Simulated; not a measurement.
**C started on a Cu site next to Cu started in the widest void in chalcopyrite CuAlS2, 65 atoms, charge 0**

All numbers come from an electronic-structure code (PAW, plane waves, no spin–orbit coupling) at the single k point (¼, ¼, ¼) without its symmetry partners. The atoms were relaxed with PBEsol in a fixed cell; other functionals are single points on those atoms unless said otherwise. The valence top and gap of the host come from the perfect supercell at Γ, which can miss a band edge that doesn't fold there, PBEsol gap 1.72 eV, HSE06 gap 3.09 eV.

Cell: a = 10.509 Å, b = 10.509 Å, c = 10.460 Å, α = 90.00°, β = 90.00°, γ = 90.00°.

Nearest atoms after relaxation, from the placed atom (for vacancies from the middle of the vacant sites): S at 1.79 Å, S at 1.84 Å, Cu at 1.93 Å, Al at 2.01 Å, Al at 2.63 Å, S at 3.08 Å, S at 3.30 Å, Al at 3.33 Å.

Chemical potentials μ are those of reference phases of the elements at zero temperature by the same functional (the usual solids, diamond for C, grey Sn, and the molecules H2, N2, O2, F2, Cl2, Br2 and S8).

```
functional  E(defect) − E(host) − Σ nμ + q·E_VBM (eV)  monopole (eV)  alignment (eV)  formation energy at E_F = VBM (eV)  moment (μB)             wall time, shared host
    PBEsol                                       6.25           0.00            0.00                                6.25  0 (no spin)  52 s on NVIDIA GB300 (relaxation)
     HSE06                                       7.15           0.00            0.00                                7.15  0 (no spin)               37 s on NVIDIA GB300
```

HSE06 one-electron levels near the gap (the ten most localised at most), from the host's valence top:

```csv
level (eV),spin,filling,atoms sharing it,element of the atom with most weight
-0.27,both,2.00,36.9,spread
-0.23,both,2.00,32.4,spread
-0.12,both,2.00,38.4,spread
0.76,both,2.00,7.5,C
2.75,both,0.00,13.1,Al
3.31,both,0.00,29.5,spread
```

All elements are taken at their own reference at once; growth conditions shift these energies, within the limits that competing phases set.

The runs had no spin; a d shell or close levels can favour a state with a moment.

One k point and a cell of this size can leave errors of several tenths of an eV in such numbers.
